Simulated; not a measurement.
## As, diamond: geometry optimisation

All numbers below come from an electronic-structure code, DFT, LDA (PW92), plane waves (420 eV) with PAW, scalar-relativistic. (PAW data from PBE, frozen cores regenerated.)

k-point mesh 9×9×9, Fermi-Dirac smearing 0.1 eV, no spin polarisation. Cell and atoms relax.

Starting structure:

```
As
1.0
     0.00000    2.91252    2.91252
     2.91252    0.00000    2.91252
     2.91252    2.91252    0.00000
As
2
Direct
  0.12500 0.12500 0.12500
  0.87500 0.87500 0.87500
```

Problem. The pressure at the start is 4.4 GPa. By how much does the volume change?

Solution. From 24.71 to 26.55 Å³ per atom, 7.5 %. The final cell has a = 5.967 Å.

Problem. How much energy does the relaxation gain?

Solution. 24.1 meV per atom.

Path of the relaxation (the plane waves are chosen anew near the end, which can shift the energy a little):

```
step  E − E(final) (meV/atom)  V (Å³/atom)  P (GPa)  max force (eV/Å)
   0                    24.10       24.706     4.39             0.000
   1                     0.42       26.459     0.21             0.000
   2                     0.37       26.552     0.02             0.000
   3                     0.00       26.552     0.03             0.000
```

Timing: the run behind this (2 atoms in its input) took 1.5 s (wall time) on 2 threads (processor not recorded). The program was a development build.
